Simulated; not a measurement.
Here is an unrelaxed guess for SnPb3S4.

```cif
data_structure
_symmetry_space_group_name_H-M 'P 1'
_symmetry_Int_Tables_number 1
_cell_length_a 7.3425
_cell_length_b 7.3425
_cell_length_c 7.3425
_cell_angle_alpha 131.810
_cell_angle_beta 131.810
_cell_angle_gamma 70.529
_cell_volume 215.48
loop_
_atom_site_label
_atom_site_type_symbol
_atom_site_fract_x
_atom_site_fract_y
_atom_site_fract_z
_atom_site_occupancy
Sn1 Sn 0.00000 0.00000 0.00000 1
Pb1 Pb 0.50000 0.50000 0.00000 1
Pb2 Pb 0.75000 0.25000 0.50000 1
Pb3 Pb 0.25000 0.75000 0.50000 1
S1 S 0.75000 0.75000 0.00000 1
S2 S 0.25000 0.25000 0.00000 1
S3 S 0.50000 0.00000 0.50000 1
S4 S 0.00000 0.50000 0.50000 1
```

The calculation used DFT PBE, scalar-relativistic, plane waves, PAW. Settings: cutoff 420 eV, Γ-centred mesh 4×4×4 on the computed 8-atom cell, Gaussian smearing of 0.10 eV; no spin polarisation.

Formation energies are uncorrected and refer to the elements' standard structures at the same level. The references include grey tin.

Problem. How far from equilibrium is it?

Solution. The pressure is -0.5 GPa (the mean over three directions, positive in compression), the largest force is 0.19 eV/Å, and the energy is −0.50 eV/atom against the elements. The shortest distance is 3.00 Å.

Problem. How much does it gain on relaxing, and where does it end?

Solution. Relaxing gains under 0.1 eV/atom (the start's value is from the coarse mesh, so the gain is rough) in 6 ionic steps and ends at −0.51 eV/atom on the finer mesh. The symmetry stays I4/mmm (No. 139). The volume per atom shrinks by 1.1 %, from 26.9 to 26.6 Å³. The shortest distance goes from 3.00 Å (Pb–S and Sn–S) to 2.94 Å (Sn–S). Conventional cell: a = 5.973 Å, c = 11.944 Å. Sn has 6 S at 2.94–2.99 Å; around Pb on a site of symmetry 4/mmm lie 6 S at 2.99–3.04 Å; S on a site of symmetry 4mm is surrounded by 1 Sn at 2.94 Å and 5 Pb at 2.99–3.04 Å; 2 more sites not described.

The last run used a 10×10×10 mesh for its 8-atom cell and Gaussian smearing of 0.10 eV. These runs have no spin–orbit coupling, which can matter for Pb. The reference form of S is held partly by dispersion forces, which this level lacks. The relaxation can't lower the symmetry of the start. Symmetry constrained the relaxation, so the result can be a saddle point.

Wall-clock times with 8 atoms in the input, where recorded: PBE single point, 2.5 s; PBE cell relaxation (2 runs), 34 to 45 s each. They ran on one thread of AMD EPYC 9R45 (Zen 5). Launch command: `dft run input.yaml --threads 1 --pin off --max-ram 2560MiB --backend cpu --events-out ev --progress --plain --runs-dir out`. Each time covers all that its run computed. The hosts were shared with other jobs. The program was a development build.
